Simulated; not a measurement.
All numbers below come from an electronic-structure code, DFT PBE, scalar-relativistic, plane waves, PAW, and for the lanthanide a 4f-in-core norm-conserving potential. Settings: cutoff 660 eV, Γ-centred meshes spaced at most about 0.3 Å⁻¹, and about 0.25 Å⁻¹ or finer for metals (2π included), Gaussian smearing. No spin polarisation.

All energies are static (0 K, no zero-point motion).

Two relaxed structures of Pr3F:

1.

```
Pr F
1.0
     9.00263    0.00000    0.00000
    -4.50132    7.79651    0.00000
     0.00000    0.00000    3.49979
Pr F
6 2
Direct
  0.19666 0.39332 0.25000
  0.19666 0.80334 0.25000
  0.60669 0.80334 0.25000
  0.39332 0.19666 0.75000
  0.80334 0.19666 0.75000
  0.80334 0.60669 0.75000
  0.66667 0.33333 0.25000
  0.33333 0.66667 0.75000
```

2.

```
Pr F
1.0
     6.05040    0.00000    0.00000
     0.00000    6.05040    0.00000
     0.00000    0.00000    3.40030
Pr F
3 1
Direct
  0.00000 0.50000 0.50000
  0.50000 0.00000 0.50000
  0.00000 0.00000 0.50000
  0.50000 0.50000 0.00000
```

Question: Which would you expect to be lower, and how large is the difference?

Answer: Cell 1 is lower, by 0.47 eV/atom. Cell 1 has space group P6_3/mmc (No. 194), 30.7 Å³/atom and no gap on its mesh; cell 2 has space group P4/mmm (No. 123), 31.1 Å³/atom and no gap. Counting Pr atoms around F (those within 1.25 times the shortest such distance or 1.15 times the sum of covalent radii, 1.27 where that leaves under three; the shortest distance is added where it exceeds 1.18 times the sum of covalent radii), cell 1 has F 6 and cell 2 has F 8 from 3.5 Å. In cell 1, Pr is surrounded by 2 F at 2.76 Å and 8 Pr at 3.50–3.69 Å; F is surrounded by 6 Pr at 2.76 Å and 2 F at 3.50 Å. In cell 2, Pr on a site of symmetry mmm has 2 Pr at 3.03 Å, 2 Pr at 3.40 Å, 4 F at 3.47 Å and 4 Pr at 4.28 Å; around Pr on a site of symmetry 4/mmm lie 4 Pr at 3.03 Å and 2 Pr at 3.40 Å; F has 2 F at 3.40 Å and 8 Pr at 3.47 Å. Both come from invented guesses.

Cells relaxed within their symmetry can be saddle points.

The lanthanide is trivalent by construction, without f bands, f moments or other valences.
